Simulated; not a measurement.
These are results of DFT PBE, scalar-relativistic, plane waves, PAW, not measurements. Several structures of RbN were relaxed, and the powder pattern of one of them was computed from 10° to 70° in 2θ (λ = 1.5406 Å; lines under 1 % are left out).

Cu Kα1 powder pattern (kinematic, no thermal factors).
```csv
2θ (°),relative intensity
25.22,100
28.56,36
29.51,66
41.53,50
42.23,24
48.59,18
49.82,33
51.77,25
59.11,4
61.25,7
66.30,14
67.31,7
67.44,11
68.94,10
69.44,10
```

Question: Which structure gives it?
A.

```
Rb N
1.0
     0.00000    3.62769    3.62769
     3.62769    0.00000    3.62769
     3.62769    3.62769    0.00000
Rb N
2 2
Direct
  0.00000 0.00000 0.00000
  0.25000 0.25000 0.25000
  0.50000 0.50000 0.50000
  0.75000 0.75000 0.75000
```

B.

```
Rb N
1.0
     4.15580    2.39935    3.49700
    -4.15580    2.39935    3.49700
     0.00000   -4.79871    3.49700
Rb N
3 3
Cartesian
  0.0000 -2.3994 1.7485
  2.0779 1.1997 1.7485
  -2.0779 1.1997 1.7485
  0.0000 2.3994 3.4970
  -2.0779 -1.1997 3.4970
  2.0779 -1.1997 3.4970
```

C.

```
Rb N
1.0
    -2.13841    2.13841    3.12333
     2.13841   -2.13841    3.12333
     2.13841    2.13841   -3.12333
Rb N
1 1
Direct
  0.50000 0.50000 0.00000
  0.00000 0.00000 0.00000
```

Answer: C. Its strongest line, at 2θ = 25.22°, has d = λ/(2 sin θ) = 3.529 Å and is the (1 0 1) reflection of the conventional I4/mmm cell with a = 4.277 Å, c = 6.247 Å. The others have their strongest lines at 35.0° (A); 30.1° (B).

The cells needn't be stable.
